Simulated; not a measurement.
**BP: a single-point run**

Wanted: a converged single-point run for BP, and a check of what comes out. The structure is shown as the input types it. The cell is built on a prototype (rocksalt) and needn't be the phase found in nature.

Computed with an electronic-structure code (density functional or hybrid calculation with the settings of its input, plane waves (as first typed), unless a step's input says otherwise).

5 further runs of the same task are left out: 5 that didn't finish.

## Step 1: The structure to begin with

It takes space group Fm-3m (No. 225, cubic). Conventional cell: a = 4.311 Å, b = 4.311 Å, c = 4.311 Å, α = 90.00°, β = 90.00°, γ = 90.00°. Around B (site symmetry m-3m) lie 6 P at 2.16 Å. P (site symmetry m-3m) is surrounded by 6 B at 2.16 Å.

Structure file:

```cif
data_structure
_symmetry_space_group_name_H-M 'Fm-3m'
_symmetry_Int_Tables_number 225
_cell_length_a 4.3108
_cell_length_b 4.3108
_cell_length_c 4.3108
_cell_angle_alpha 90.000
_cell_angle_beta 90.000
_cell_angle_gamma 90.000
_cell_volume 80.11
loop_
_atom_site_label
_atom_site_type_symbol
_atom_site_symmetry_multiplicity
_atom_site_Wyckoff_symbol
_atom_site_fract_x
_atom_site_fract_y
_atom_site_fract_z
_atom_site_occupancy
B1 B 4 a 0.00000 0.00000 0.00000 1
P1 P 4 b 0.50000 0.00000 0.00000 1
```

## Step 2: Input and run

File input.yaml:

```yaml
crystal:
  lattice:
    - [0.0, 2.1554244706, 2.1554244706]
    - [2.1554244706, 0.0, 2.1554244706]
    - [2.1554244706, 2.1554244706, 0.0]
  atoms:
    - { symbol: B, position: [0.0, 0.0, 0.0] }
    - { symbol: P, position: [0.5, 0.5, 0.5] }
kpoints:
  mp_grid: { grid: [4, 4, 4] }
hamiltonian:
  xc: hse06
scf:
  occupations: { method: fermi_dirac, width: 0.02 }
  n_extra_bands: 4
  convergence: { dr2_threshold: 0.01 }
  max_iter: 82
output:
  forces: true
  stress: true
  eigenvalues: true
```

Launch:

```sh
> dft run input.yaml --threads 4 --pin off --max-ram 3686MiB --backend cpu --events-out ev --progress --plain --runs-dir out
```

**Question.** How will this run end, and is anything wrong with its input?

This run ends as converged, with warnings (filled band counts differ across k points, force scf threshold loose, stress exchange threshold loose). Its log warns: «scf.convergence.dr2_threshold = 1e-2 eV is looser than this run's default, which is 1e-7 eV or tighter. The error in the forces grows as the threshold's square root ...»

The threshold asked is loose, but the program put off the close and ended at dr2 = 2.3e-11, so little accuracy was lost here.

The test: delete scf.convergence.dr2_threshold (the default then holds).

Time and hardware: of two timed runs behind this (inputs of 2 atoms), the shorter took 4.8 s of wall time and the longer 6.1 s, on 4 threads (processor not recorded). Of these: HSE06 single point, 4.8 s. The program was a development build.
